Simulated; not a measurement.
All numbers below come from DFT PBE, scalar-relativistic, plane waves, PAW. Settings: cutoff 420 eV, Γ-centred meshes spaced at most about 0.3 Å⁻¹, and about 0.25 Å⁻¹ or finer for metals (2π included), Gaussian smearing. No spin polarisation.

All energies are static (0 K, no zero-point motion).

Compare these two cells of Ti2RuC3, each relaxed at this level.

1.

```
Ti Ru C
1.0
    -1.52726    1.52726    6.44823
     1.52726   -1.52726    6.44823
     1.52726    1.52726   -6.44823
Ti Ru C
2 1 3
Direct
  0.66765 0.66765 0.00000
  0.33235 0.33235 0.00000
  0.00000 0.00000 0.00000
  0.83326 0.83326 0.00000
  0.16674 0.16674 0.00000
  0.50000 0.50000 0.00000
```

2.

```
Ti Ru C
1.0
    -1.54459    2.16912    4.48136
     1.54459   -2.16912    4.48136
     1.54459    2.16912   -4.48136
Ti Ru C
2 1 3
Direct
  0.33186 0.33186 0.00000
  0.66814 0.66814 0.00000
  0.00000 0.00000 0.00000
  0.16882 0.66882 0.50000
  0.83118 0.33118 0.50000
  0.50000 0.00000 0.50000
```

Question: Which arrangement of the elements on these sites is preferred, and by what margin?

Answer: Cell 2 is lower, by 16 meV/atom. The two share one framework of sites and differ in which element sits where. Cell 1 has Ti and Ru ordered on rock salt sites, space group I4/mmm (No. 139), 10.0 Å³/atom and no gap on its mesh; cell 2 has Ti and Ru ordered on rock salt sites, space group Immm (No. 71), 10.0 Å³/atom and no gap. Counting C atoms around Ru and Ti (those within 1.25 times the shortest such distance or 1.15 times the sum of covalent radii), cell 1 and cell 2 both have Ti 6, Ru 6. In cell 1, Ti is surrounded by 6 C at 2.14–2.16 Å, 8 Ti at 3.03–3.05 Å and 4 Ru at 3.06 Å; around Ru lie 6 C at 2.15–2.16 Å, 4 Ru at 3.05 Å and 8 Ti at 3.06 Å; C on a site of symmetry 4mm has 5 Ti at 2.14–2.16 Å and 1 Ru at 2.15 Å; 1 more site not described. In cell 2, Ti has 6 C at 2.13–2.17 Å, 5 Ru at 2.97–3.06 Å and 7 Ti at 3.01–3.09 Å; Ru is surrounded by 6 C at 2.16–2.17 Å and 10 Ti at 2.97–3.06 Å; around C on a site of symmetry mm2 lie 4 Ti at 2.13–2.17 Å and 2 Ru at 2.16 Å; 1 more site not described. Both come from invented guesses.

For metals, differences of a few meV/atom aren't resolved. Cells relaxed within their symmetry can be saddle points.
